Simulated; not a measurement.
## 4 guesses for Ge7As and where they end

All numbers below come from DFT PBE, scalar-relativistic, plane waves, PAW. All cells share a 420 eV cutoff and Γ-centred k meshes spaced about 0.3 Å⁻¹ or finer (0.25 for metals, 2π included). No spin polarisation in the final relaxations.

Each guess was relaxed in cell and atoms at zero pressure, within the symmetry of its start. These are static total energies at zero pressure. Coordination counts Ge atoms around As (those within 1.25 times the shortest such distance or 1.15 times the sum of covalent radii).

```json
{"guess": "1", "made from": "Si7Ge type", "start group": "P-43m", "V start (Å³/atom)": "25.8", "end group": "P-43m", "V end (Å³/atom)": "24.7", "coordination at the end": "As 4", "gap on mesh (eV)": "0", "E over the lowest end (meV/atom)": "54"}
{"guess": "2", "made from": "a cell proposed by chemical analogy", "start group": "P-6m2", "V start (Å³/atom)": "22.7", "end group": "?", "V end (Å³/atom)": "?", "coordination at the end": "?", "gap on mesh (eV)": "?", "E over the lowest end (meV/atom)": "?"}
{"guess": "3", "made from": "a cell proposed by chemical analogy", "start group": "R-3m", "V start (Å³/atom)": "22.6", "end group": "R-3m", "V end (Å³/atom)": "24.6", "coordination at the end": "As 3", "gap on mesh (eV)": "0", "E over the lowest end (meV/atom)": "51"}
{"guess": "4", "made from": "a cell proposed by chemical analogy", "start group": "P-3m1", "V start (Å³/atom)": "22.9", "end group": "P-3m1", "V end (Å³/atom)": "23.8", "coordination at the end": "As 3", "gap on mesh (eV)": "0", "E over the lowest end (meV/atom)": "0"}
```

Guess 2 as it starts:

```
CELL_PARAMETERS angstrom
8.00000 0.00000 0.00000
-4.00000 6.92820 0.00000
0.00000 0.00000 6.55000
ATOMIC_POSITIONS crystal
Ge 0.16667 0.83333 0.68750
Ge 0.66667 0.83333 0.68750
Ge 0.16667 0.33333 0.68750
Ge 0.00000 0.50000 0.81250
Ge 0.50000 0.00000 0.81250
Ge 0.66667 0.33333 0.68750
Ge 0.50000 0.50000 0.81250
Ge 0.16667 0.83333 0.31250
Ge 0.66667 0.83333 0.31250
Ge 0.16667 0.33333 0.31250
Ge 0.50000 0.00000 0.18750
Ge 0.00000 0.50000 0.18750
Ge 0.66667 0.33333 0.31250
Ge 0.50000 0.50000 0.18750
As 0.00000 0.00000 0.77000
As 0.00000 0.00000 0.23000
```

Q: Predict the end of this guess and its energy over the lowest end.

A: It ends in Ge and As ordered on lonsdaleite sites, space group P-6m2 (No. 187), with a = 8.108 Å, c = 6.861 Å, 24.4 Å³/atom and no gap; its coordination is As 3. It lies 64 meV/atom over the lowest end, above guess 1 and so the highest of the set. Counting Ge atoms around As, this end and the lowest (guess 4) both have As 3. This end holds Ge–Ge bonds in all directions (shortest 2.49 Å); the lowest (guess 4) holds Ge–Ge nets (shortest 2.48 Å).

```
Ge As
1.0
     8.10771    0.00000    0.00000
    -4.05385    7.02148    0.00000
     0.00000    0.00000    6.86077
Ge As
14 2
Direct
  0.17161 0.82839 0.68153
  0.65678 0.82839 0.68153
  0.17161 0.34322 0.68153
  0.99690 0.49845 0.81610
  0.50155 0.00310 0.81610
  0.66667 0.33333 0.68464
  0.50155 0.49845 0.81610
  0.17161 0.82839 0.31847
  0.65678 0.82839 0.31847
  0.17161 0.34322 0.31847
  0.50155 0.00310 0.18390
  0.99690 0.49845 0.18390
  0.66667 0.33333 0.31536
  0.50155 0.49845 0.18390
  0.00000 0.00000 0.79744
  0.00000 0.00000 0.20256
```

The zero of energy is the elements' standard structures at the same level; no fitted shifts are applied.

Q: Is the lowest end bound against the elements?

A: Too close to call: its formation energy is 0.00 eV/atom. The formation energy is too near zero to say whether this cell lies below the elements.

For metals, differences of a few meV/atom aren't resolved. Weakly bound directions are ill-defined at this level, which has no dispersion term (P-3m1), and this can change margins and order among such cells. The zero gap of P-3m1 may come from the functional, which often closes small gaps, or the cell may be a true semimetal. A magnetic state wasn't ruled out in cells without spin, among them P-43m. The reference form of As is held partly by dispersion forces, which this level lacks. Cells relaxed within their symmetry can be saddle points. A lower structure may well exist outside this small set. Some structure types and database cells were kept out of the candidates from the start, so a known form may be missing.

Run times: 8 of the runs behind this (PBE cell relaxation; inputs of 8 to 16 atoms) took 22 s to 24 min of wall time each (median 4.4 min), on one thread of Intel Xeon at 2.5 GHz (Skylake/Cascade Lake). Launch command: `dft run input.yaml --threads 1 --pin off --max-ram 2560MiB --backend cpu --events-out ev --progress --plain --runs-dir out`. The hosts were shared, so the times are rough. The program was a development build.
